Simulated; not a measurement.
**TiS2: frozen-core PAW against all-electron methods**

```
Ti S
1.0
     0.00000    2.99640    2.99640
     2.99640    0.00000    2.99640
     2.99640    2.99640    0.00000
Ti S
1 2
Direct
  0.00000 0.00000 0.00000
  0.25000 0.25000 0.25000
  0.75000 0.75000 0.75000
```

Atom numbers follow the list: Ti1, S2, S3.

The structure comes from a relaxation in the same program, started in the fluorite type, and has space group Fm-3m. Whether it is a known phase or the ground state wasn't checked.

Methods: DFT, PBE, PAW with the program's default frozen-core files, scalar-relativistic; DFT, PBE, all-electron PAW with datasets made for the crystal, scalar-relativistic; DFT, PBE, all-electron LAPW, scalar-relativistic.

For PAW: a Γ-centred 10×10×10 k mesh, Fermi–Dirac smearing of 0.05 eV, cutoff 420 eV, no spin polarisation. The crystal-made all-electron datasets (AE datasets) take a cutoff of 260 eV at this cell. LAPW targets a basis error of 1 meV/atom. The runs share mesh, smearing and spin set-up. Plane-wave (PAW) pressures include the program's estimate of the Pulay term.

Stress and pressure are positive in compression.

Levels count from the Fermi level.

```
                      quantity     PAW  AE datasets    LAPW
                pressure (GPa)    0.04         0.05    0.05
highest filled level at U (eV)  -1.818       -1.817  -1.817
  lowest empty level at U (eV)   0.124        0.124   0.124
highest filled level at X (eV)  -0.208       -0.208  -0.208
  lowest empty level at X (eV)   0.442        0.442   0.442
highest filled level at W (eV)  -1.705       -1.705  -1.705
  lowest empty level at W (eV)   0.305        0.305   0.305
```

PAW's pressure differs from the LAPW value by about 0.01 GPa or less.

Timing: 3 timed runs behind this (inputs of 3 atoms) needed 9.6 to 12 s of wall time each, on one thread (processor not recorded). The program was a development build.
